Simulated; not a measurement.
Method: PBE, scalar-relativistic; no spin polarisation; PAW, 420 eV, Γ-centred 12×12×12 mesh, 0.05 eV Gaussian smearing. The datasets are the program's generated set soft_2.

A crystal of composition XC2, relaxed at this level of theory, gives this pattern between 10° and 80°.

Cu Kα1 powder pattern (kinematic, no thermal factors).
2θ (°) (relative intensity): 25.23 (100), 26.17 (47), 30.64 (81), 40.72 (56), 43.88 (28), 45.61 (36), 51.29 (33), 51.81 (27), 53.84 (4), 63.23 (10), 63.79 (8), 65.14 (24), 69.75 (7), 70.18 (10), 71.89 (7), 72.42 (12), 73.17 (11), 78.49 (15)

Which lattice and cell does the pattern come from?

Tetragonal, space group I4/mmm (No. 139), a = 4.123 Å, b = 4.123 Å, c = 6.805 Å, α = 90.00°, β = 90.00°, γ = 90.00°. The line positions fix the lattice at most, not the space group, and lines under 1 % of the strongest aren't listed; this is the group of the computed cell.

The calculation on XC2, where X is one element, gave:

| Item | Value |
| --- | --- |
| Band gap | 1.70 eV |
| Smallest direct gap | 2.48 eV |
| Formation energy from the elements (0 K, uncorrected) | 0.02 eV/atom |
| Bulk modulus (Birch–Murnaghan) | 47 GPa |
| Pressure derivative B0′ | 4.6 |
| Elastically stable | no (eigenvalue of -3.6 GPa) |

Sites: X on 2a, C on 4e.

Which element is X?
A. Sr
B. Y
C. Zr
D. Rb

A. X is Sr, so the compound is SrC2.

The start was a prototype's sites filled with these elements; the Crystallography Open Database holds the compound in this structure.

Kohn–Sham gaps of semilocal functionals lie under measured ones, often by a third or more.

Wall times with 3 atoms in the input, where recorded: PBE fixed-volume relaxation (7 runs), 19 to 30 s each; PBE single point, 44 s; PBE elastic-constant run, 6.2 min. They ran on 2 threads of AMD EPYC 7R43 (Zen 3). Launch command: `dft run input.yaml --threads 2 --pin off --max-ram 2662MiB --backend cpu --events-out ev --progress --plain --runs-dir out`. Each time covers all that its run computed. The hosts were shared with other jobs. The program was a development build.
